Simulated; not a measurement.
Computed with an electronic-structure code, DFT PBE, scalar-relativistic, plane waves, PAW. The final run on the 8-atom cell used 420 eV, a Γ-centred 12×12×4 mesh, 0.10 eV smearing and collinear spin.

Energies over the elements count from the elements' standard structures at the same level, with no fitted energy shifts.

Question: Find a candidate hexagonal metal with formula TiW3C4, with a formation energy near −0.15 eV/atom and a density near 12.71 g/cm³, in a cell of 8 atoms.

Answer: TiW3C4, space group P-6m2 (No. 187). Around Ti lie 6 C at 2.24 Å, 2 W at 2.80 Å and 6 Ti at 2.94 Å; W on a site of symmetry 3m is surrounded by 6 C at 2.16–2.23 Å, 1 Ti at 2.80 Å and 7 W at 2.85–2.94 Å; W on a site of symmetry -6m2 is surrounded by 6 C at 2.20 Å and 8 W at 2.85–2.94 Å; C on its first site has 3 W at 2.16 Å and 3 Ti at 2.24 Å; 1 more site not described.

```
Ti W C
1.0
     2.93953    0.00000    0.00000
    -1.46977    2.54571    0.00000
     0.00000    0.00000   11.30348
Ti W C
1 3 4
Direct
  0.00000 0.00000 0.00000
  0.00000 0.00000 0.75240
  0.00000 0.00000 0.24760
  0.00000 0.00000 0.50000
  0.66667 0.33333 0.87122
  0.66667 0.33333 0.12878
  0.66667 0.33333 0.37550
  0.66667 0.33333 0.62450
```

| Item | Value |
| --- | --- |
| Volume per atom | 10.57 Å³ |
| Density | 12.71 g/cm³ |
| Energy over the elements | −0.15 eV/atom |
| Gap on the 12×12×4 mesh of the 8-atom cell | 0 eV (a metal) |
| Net moment per atom | 0.07 μB |
| Moment by site | Ti 0.3 μB |

The structure comes from a generated guess, relaxed at this level; another structure or a mixture of phases may lie lower. The answer needn't be unique; the calculation gave this one.

Spin–orbit coupling, which can matter for W, is left out. The reference form of C is held partly by dispersion forces, which this level lacks. Another magnetic order may lie lower. A structure relaxed within its symmetry needn't be a true minimum. Site moments count only spheres around the atoms; the net moment includes the space between them.

Wall time of the runs with 8 atoms in the input, where recorded: PBE single point (2 runs), 6 to 17 s each; PBE cell relaxation (2 runs), 51 s to 5.7 min each. They ran on one thread of Intel Xeon Platinum 8259CL (Skylake/Cascade Lake). Launch command: `dft run input.yaml --threads 1 --pin off --max-ram 2560MiB --backend cpu --events-out ev --progress --plain --runs-dir out`. This isn't a like-for-like benchmark. The hosts were shared, and the program was a development build.
